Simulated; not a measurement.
Theory: DFT PBE, scalar-relativistic, plane waves, PAW. All cells share a 420 eV cutoff and Γ-centred k meshes spaced about 0.3 Å⁻¹ or finer (0.25 for metals, 2π included). No spin polarisation.

These are static total energies at zero pressure.

Compare these two cells of Be₃CdO₄, each relaxed at this level.

A.

```yaml
crystal:
  lattice:
    - [-2.12540, 2.12540, 3.96403]
    - [2.12540, -2.12540, 3.96403]
    - [2.12540, 2.12540, -3.96403]
  atoms:
    - { symbol: Be, position: [0.25000, 0.75000, 0.50000] }
    - { symbol: Be, position: [0.75000, 0.25000, 0.50000] }
    - { symbol: Be, position: [0.50000, 0.50000, 0.00000] }
    - { symbol: Cd, position: [0.00000, 0.00000, 0.00000] }
    - { symbol: O, position: [0.44064, 0.84934, 0.00000] }
    - { symbol: O, position: [0.84934, 0.44064, 0.00000] }
    - { symbol: O, position: [0.15066, 0.15066, 0.59130] }
    - { symbol: O, position: [0.55936, 0.55936, 0.40870] }
```

B.

```yaml
crystal:
  lattice:
    - [3.32268, 1.91835, 2.46261]
    - [-3.32268, 1.91835, 2.46261]
    - [0.00000, -3.83671, 2.46261]
  atoms:
    - { symbol: Be, position: [0.38909, 0.60087, 0.14963] }
    - { symbol: Be, position: [0.14963, 0.38909, 0.60087] }
    - { symbol: Be, position: [0.60087, 0.14963, 0.38909] }
    - { symbol: Cd, position: [0.79799, 0.79799, 0.79799] }
    - { symbol: O, position: [0.32138, 0.32138, 0.32138] }
    - { symbol: O, position: [0.83065, 0.26907, 0.64132] }
    - { symbol: O, position: [0.64132, 0.83065, 0.26907] }
    - { symbol: O, position: [0.26907, 0.64132, 0.83065] }
```

**Question.** Which is lower in energy, and by how much?

**Answer.** A is lower, by 11 meV/atom. A has Be and Cd ordered on zinc blende sites, space group I-42m (No. 121), 9.0 Å³/atom and a gap of 3.00 eV on its mesh; B has space group R3 (No. 146), 11.8 Å³/atom and a gap of 2.27 eV. Counting O atoms around Be and Cd (those within 1.25 times the shortest such distance or 1.15 times the sum of covalent radii), A has Be 4, Cd 4 and B has Be 3, Cd 6. The denser one is the lower, and pressure would at first widen the difference. In A, Be on a site of symmetry -4 is surrounded by 4 O at 1.74 Å; Cd has 4 O at 2.12 Å; around O lie 3 Be at 1.68–1.74 Å and 1 Cd at 2.12 Å; 1 more site not described. In B, Be has 3 O at 1.55–1.56 Å, 2 Be at 2.60 Å and 1 Cd at 2.68 Å; around Cd lie 3 O at 2.30 Å, 3 O at 2.49 Å and 3 Be at 2.68 Å; O on a site of symmetry 3 is surrounded by 3 Be at 1.56 Å; 1 more site not described. Both come from trial cells of a structure search, whose lowest cell (Ama2, 9.7 Å³/atom) lies 111 meV/atom below the lower of the two.

Kohn–Sham gaps at this level usually fall short of measured ones. Cells relaxed within their symmetry can be saddle points. Some structure types and database cells were kept out of the candidates from the start, so a known form may be missing.

Cost: 3 of the runs behind this (PBE cell relaxation; inputs of 8 to 16 atoms) needed 25 to 95 s of wall time each, on one thread of Intel Xeon 6975P-C (Granite Rapids). Launch command: `dft run input.yaml --threads 1 --pin off --max-ram 2560MiB --backend cpu --events-out ev --progress --plain --runs-dir out`. The hosts were shared with other jobs. The program was a development build.
